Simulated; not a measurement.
# MnAs, rocksalt type: one geometry, two states

An SCF can end in more than one state. Here MnAs, rocksalt type, a borrowed structure type, volume estimated, is run from each state found earlier: which lies lowest, and what else changes?

Program: an electronic-structure code. Level of theory: DFT, PBE, with U_eff = 5.39 eV on Mn d, plane waves, PAW. These are calculated values, not measurements.

### Step 1. The structure

It takes space group Fm-3m (No. 225, cubic). Conventional cell: a = 5.267 Å, b = 5.267 Å, c = 5.267 Å, α = 90.00°, β = 90.00°, γ = 90.00°. Mn (site symmetry m-3m) has 6 As at 2.63 Å as nearest neighbours. As (site symmetry m-3m) is surrounded by 6 Mn at 2.63 Å.

As a file:

```
CELL_PARAMETERS angstrom
5.26650 2.63325 2.63325
2.63325 5.26650 2.63325
2.63325 2.63325 5.26650
ATOMIC_POSITIONS crystal
Mn 0.00000 0.00000 0.00000
Mn 0.50000 0.50000 0.50000
As 0.25000 0.25000 0.25000
As 0.75000 0.75000 0.75000
```

The states: A, Mn1 up, Mn2 up, As3 down, As4 down (collinear spin); B, Mn1 up, Mn2 down (collinear spin). Each run reads its own saved solution as saved_state.

### Step 2. Run from state A

input.yaml

```yaml
crystal:
  lattice:
    - [5.26650286, 2.63325143, 2.63325143]
    - [2.63325143, 5.26650286, 2.63325143]
    - [2.63325143, 2.63325143, 5.26650286]
  atoms:
    - { symbol: Mn, position: [0.0, 0.0, 0.0], spin: 4.0 }
    - { symbol: Mn, position: [0.5, 0.5, 0.5], spin: 4.0 }
    - { symbol: As, position: [0.25, 0.25, 0.25] }
    - { symbol: As, position: [0.75, 0.75, 0.75] }
kpoints:
  mp_grid: { grid: [6, 6, 6], shift: [0, 0, 0] }
  band_path:
    path:
      - [0.0, 0.0, 0.0]
      - [0.5, 1.0, 0.5]
      - [0.875, 1.25, 0.875]
      - [1.125, 1.125, 0.75]
      - [0.0, 0.0, 0.0]
      - [1.0, 1.0, 1.0]
      - [1.0, 1.25, 0.75]
      - [0.5, 1.0, 0.5]
    npoints: 8
magnetization:
  spin_polarized: true
scf:
  occupations: { method: fermi_dirac, width: 0.0135 }
  lower_state_search: "off"
  max_iter: 200
hamiltonian:
  pseudopotentials: { kind: paw }
  xc: pbe
  hubbard:
    projectors: all-electron-ortho-atomic
    sites: [{ species: Mn, l: d, u_eff: 5.39 }]
basis:
  ecutwfc: 420
  fft_grid_basis: typed
output:
  forces: true
  stress: true
  eigenvalues: true
  bader: true
  populations: true
  elf: true
  write_potential: true
  volumetric_format: npy
  dos:
    e_range: [-12, 8]
    de: 0.05
    projected: { site_lists: { As: [As], Mn: [Mn] } }
checkpoint:
  read: saved_state
```

### Step 4. Run from state B

Changes to input.yaml since step 2:

```diff
@@ -7,3 +7,3 @@
     - { symbol: Mn, position: [0.0, 0.0, 0.0], spin: 4.0 }
-    - { symbol: Mn, position: [0.5, 0.5, 0.5], spin: 4.0 }
+    - { symbol: Mn, position: [0.5, 0.5, 0.5], spin: -4.0 }
     - { symbol: As, position: [0.25, 0.25, 0.25] }
@@ -12,13 +12,2 @@
   mp_grid: { grid: [6, 6, 6], shift: [0, 0, 0] }
-  band_path:
-    path:
-      - [0.0, 0.0, 0.0]
-      - [0.5, 1.0, 0.5]
-      - [0.875, 1.25, 0.875]
-      - [1.125, 1.125, 0.75]
-      - [0.0, 0.0, 0.0]
-      - [1.0, 1.0, 1.0]
-      - [1.0, 1.25, 0.75]
-      - [0.5, 1.0, 0.5]
-    npoints: 8
 magnetization:
```

(Steps that only read results are left out.)

**Question.** What will these runs give? Wanted: for each run, free energy; largest site moment; size of the net moment; gap; pressure; largest force.

As calculated:

```csv
state,free energy (meV/atom),largest site moment (μB),size of the net moment (μB/cell),gap (eV),pressure (GPa),largest force (eV/Å),SCF cycles
A,0.0,4.29,8.08,metal,7.9,0.00,6
B,183.5,4.31,0.00,metal,10.1,0.00,6
```

**Reading.** State A lies lowest, 183.5 meV per atom under state B. At the same volume their pressures differ by 2.1 GPa. Every run converged, so convergence alone does not show that a state is the lowest.

Limits of this run: the k mesh is coarse for a cell without a gap.

Run times: of two timed runs behind this (inputs of 4 atoms), the shorter took 32 s of wall time and the longer 55 s, on one thread (processor not recorded). The program was a development build.
